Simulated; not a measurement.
Method: DFT PBE, scalar-relativistic, plane waves, PAW. All cells share a 420 eV cutoff and Γ-centred k meshes spaced at most about 0.3 Å⁻¹ (about 0.25 or finer for metals, 2π included). No spin polarisation in the final relaxations.

Temperature and zero-point effects are left out.

Two forms of MgNiTe2 were relaxed alike.

A.

```
Mg Ni Te
1.0
     4.10780    0.00000    0.00000
    -2.05390    3.55746    0.00000
     0.00000    0.00000    6.18307
Mg Ni Te
1 1 2
Direct
  0.00000 0.00000 0.50000
  0.00000 0.00000 0.00000
  0.33333 0.66667 0.21559
  0.66667 0.33333 0.78441
```

B.

```
Mg Ni Te
1.0
     4.40631    0.00000    0.00000
     0.00000    4.40631    0.00000
     0.00000    0.00000    5.90137
Mg Ni Te
1 1 2
Cartesian
  0.0000 0.0000 0.0000
  2.2032 2.2032 2.9507
  2.2032 0.0000 4.1604
  0.0000 2.2032 1.7410
```

Question: Which is lower in energy, and by how much?

Answer: They are level within the accuracy (under 1 meV/atom apart). A has Mg and Ni ordered on nickel arsenide sites, space group P-3m1 (No. 164), 22.6 Å³/atom and no gap on its mesh; B has Mg and Ni ordered on zinc blende sites, space group P-4m2 (No. 115), 28.6 Å³/atom and no gap. Counting Te atoms around Mg and Ni (those within 1.25 times the shortest such distance or 1.15 times the sum of covalent radii), A has Mg 6, Ni 6 and B has Mg 4, Ni 4. Both come from invented guesses.

For metals, differences of a few meV/atom aren't resolved. Spin–orbit coupling, which can matter for Te, is left out. Trial moments died out on the coarse mesh in P-3m1 and P-4m2; another magnetic start might hold. Cells relaxed within their symmetry can be saddle points.

Wall times with 4 atoms in the input, where recorded: PBE single point (2 runs), 38 to 46 s each; PBE cell relaxation (2 runs), 3.3 to 12 min each. They ran on one thread of Arm Neoverse N1. Launch command: `dft run input.yaml --threads 1 --pin off --max-ram 2560MiB --backend cpu --events-out ev --progress --plain --runs-dir out`. This isn't a like-for-like benchmark. The hosts were shared, and the program was a development build.
